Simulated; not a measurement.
## Two states of GdTl₃

```
CELL_PARAMETERS angstrom
9.67079 0.03001 -0.03186
0.01500 4.80558 -0.00525
-0.01593 -0.00525 4.82345
ATOMIC_POSITIONS crystal
Gd 0.00303 0.03962 0.93033
Gd 0.55411 0.98125 0.05990
Tl 0.01573 0.49750 0.49241
Tl 0.50248 0.48407 0.55523
Tl 0.23646 0.95265 0.48144
Tl 0.79292 0.91742 0.45726
Tl 0.24312 0.49596 0.98750
Tl 0.75286 0.46247 0.99303
```

The numbers come from plane-wave PAW DFT: PBE, 420 eV, 2×4×4 (shifted by 0.5, 0.5, 0 steps) k points, fermi-dirac occupations (width 0.1 eV). Nothing was relaxed.

State A: Gd1 up, Gd2 up (collinear spin). State B: Gd1 up, Gd2 down (collinear spin).

Compare the two self-consistent states.

State B is lower by 1.9 meV an atom at zero smearing. So small a gap isn't resolved on this mesh where a state is a metal.

| state | free energy (meV/atom) | largest moment in a small sphere (μB) | net moment (μB/cell) | gap on mesh (eV) | pressure (GPa) | largest force (eV/Å) |
| --- | --- | --- | --- | --- | --- | --- |
| A | 1.8 | 6.94 | 14.19 | metal | 3.0 | 1.74 |
| B | 0.0 | 6.96 | 0.01 | metal | 3.0 | 1.75 |

Origin: a strained cell with displaced atoms, so it need not be a known compound. Caveats: the k mesh is coarse if the cell is a metal; atoms or cell far from equilibrium; f shells without a U or exact exchange are poorly placed.

Timing: of two timed runs behind this (inputs of 8 atoms), the shorter needed 1.9 min of wall time and the longer 2.3 min, on one thread (processor not recorded). The program was a development build.
